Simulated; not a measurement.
# Calculated ¹⁷O NMR of the central transition for Na₅LuW₄O₁₆

Cell: a structure deposited in the COD, ions relaxed with PBE at fixed cell.

Space group I4_1/a:1 (No. 88); a = 11.3870, c = 11.2820 Å.

```csv
site,Wyckoff,site symmetry,x,y,z
Na1,16f,1,0.1188,0.2940,0.9700
Na9,4a,-4..,0.0000,0.5000,0.2500
Lu,4b,-4..,0.5000,0.0000,0.2500
W,16f,1,0.1824,0.5920,0.0099
O21,16f,1,0.3234,0.5801,0.9336
O29,16f,1,0.1809,0.7158,0.1044
O37,16f,1,0.5598,0.1134,0.4111
O45,16f,1,0.1461,0.4684,0.1005
```

One atom of each set is listed; the run and its k-mesh use a cell of 52 atoms with edges of 9.83, 9.83, 9.83 Å.

The numbers come from a DFT calculation (r2SCAN, plane waves and PAW, scalar-relativistic, 500 eV cutoff, Γ-centred 3×3×3 k-points, Fermi–Dirac smearing 0.02 eV).

¹⁷O has I = 5/2 and Q = -25.58 mb (Pyykkö 2018); at 14.1 T its Larmor frequency is ν₀ = 81.4 MHz. Only the quadrupole interaction is simulated: positions count from each site's isotropic chemical shift, and J coupling is left out, as are shift anisotropy and dipolar coupling, which fast spinning averages.

**Question.** What does the ¹⁷O spectrum (fast magic-angle spinning) show for each site?

**Answer.** 

```csv
site,first shell,C_Q (MHz),η,P_Q (MHz),δ_QIS (ppm),breadth (kHz)
O21,"1 W at 1.83 Å, 1 Lu at 2.33 Å, 1 Na at 2.34 Å; also 1 W at 2.93 Å",-1.75,0.39,1.79,-2.91,0.549
O29,"1 W at 1.77 Å, 1 Na at 2.28 Å; also 1 Na at 2.43 Å",0.706,0.96,0.808,-0.591,0.106
O37,"1 W at 1.80 Å, 1 Lu at 2.33 Å, 1 Na at 2.38 Å; also 1 W at 2.91 Å",-1.79,0.13,1.80,-2.92,0.529
O45,1 W at 1.79 Å; also 3 Na at 2.37–2.49 Å,-0.985,0.66,1.05,-1.01,0.189
```

δ_QIS = −(ν_Q²/30ν₀²)[I(I+1) − 3/4](1 + η²/3) × 10⁶ ppm with ν_Q = 3|C_Q|/[2I(2I−1)]; it falls as 1/B₀² in ppm, and the breadth as 1/B₀ in kHz.

At O21 and O37 V_zz points along its shortest bond, to W (within 11°) in each case. At O45 V_zz points along its bond to W (within 12°).

The largest force is 0.5 eV/Å, so the atoms aren't at the calculated equilibrium and relaxing them would move these values. Without spin–orbit coupling the gradients at and beside Lu and W can be off by some per cent, at some sites by more.

The run behind this (52 atoms in its input) took 1.7 min of wall time on 4 threads of Arm Neoverse V1. Command: `dft run input.yaml --threads 4 --pin off --max-ram 8192MiB --backend cpu --events-out ev --progress --plain --runs-dir out`. The host was shared, and the program was a development build.
